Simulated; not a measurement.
## Relaxing an invented BeZn2O3 structure

Computed with an electronic-structure code, DFT PBE, scalar-relativistic, plane waves, PAW. Cutoff 420 eV, Gaussian smearing, Γ-centred meshes. Cell and atoms relax first on a coarse mesh, the cell is then made exact in the group found at 0.06 to 0.08 Å, and last on a converged mesh; the steps can't lower the symmetry of their start. No spin polarisation.

The guess for BeZn2O3 was proposed by analogy with related compounds (Imm2, No. 44). Its size is a guess.

```
CELL_PARAMETERS angstrom
-1.53000 4.58500 2.16000
1.53000 -4.58500 2.16000
1.53000 4.58500 -2.16000
ATOMIC_POSITIONS crystal
Be 0.00000 0.00000 0.00000
Zn 0.66670 0.00000 0.66670
Zn 0.33330 0.00000 0.33330
O 0.08330 0.25000 0.83330
O 0.41670 0.25000 0.16670
O 0.75000 0.25000 0.50000
```

The zero of energy is the elements' standard structures at the same level (O₂ as a molecule); no fitted shifts are applied.

Task: Which structure results?

Result: The symmetry stays Imm2 (No. 44). The volume per atom grows by 1.6 %, from 10.1 to 10.3 Å³. The shortest distance goes from 1.87 Å (Be–O and Zn–O) to 1.64 Å (Be–O). Conventional cell: a = 3.025 Å, b = 9.210 Å, c = 4.421 Å. Around Be lie 2 O at 1.64 Å and 2 O at 1.76 Å; Zn has 4 O at 1.98–1.99 Å; around O on a site of symmetry m lie 1 Be at 1.64 Å and 3 Zn at 1.98–1.99 Å; around O on a site of symmetry mm2 lie 2 Be at 1.76 Å and 2 Zn at 1.99 Å.

```
CELL_PARAMETERS angstrom
-1.51235 4.60481 2.21058
1.51235 -4.60481 2.21058
1.51235 4.60481 -2.21058
ATOMIC_POSITIONS crystal
Be 0.00768 0.00768 0.00000
Zn 0.66569 0.00409 0.66161
Zn 0.34248 0.00409 0.33839
O 0.06723 0.21512 0.85211
O 0.36301 0.21512 0.14789
O 0.80391 0.30391 0.50000
```

Task: Give its energy and gap.

Result: The energy over the elements is −1.795 eV/atom. The gap on the 12×12×12 mesh of the 6-atom cell is 1.72 eV.

The last run used Gaussian smearing of 0.02 eV. Kohn–Sham gaps at this level usually fall short of measured ones. A later test with randomly moved atoms came back to the same energy, though modes that don't fit the test's cell weren't probed. Another cell of the same search, in Cmc2_1, lies 40 meV/atom lower, so this cell isn't the stable form at this level.

Cost: 3 of the runs behind this (PBE cell relaxation; inputs of 6 to 12 atoms) took 31 s to 4 min of wall time each, on one thread of Arm Neoverse V2. Launch command: `dft run input.yaml --threads 1 --pin off --max-ram 2560MiB --backend cpu --events-out ev --progress --plain --runs-dir out`. The hosts were shared, so the times are rough. The program was a development build.
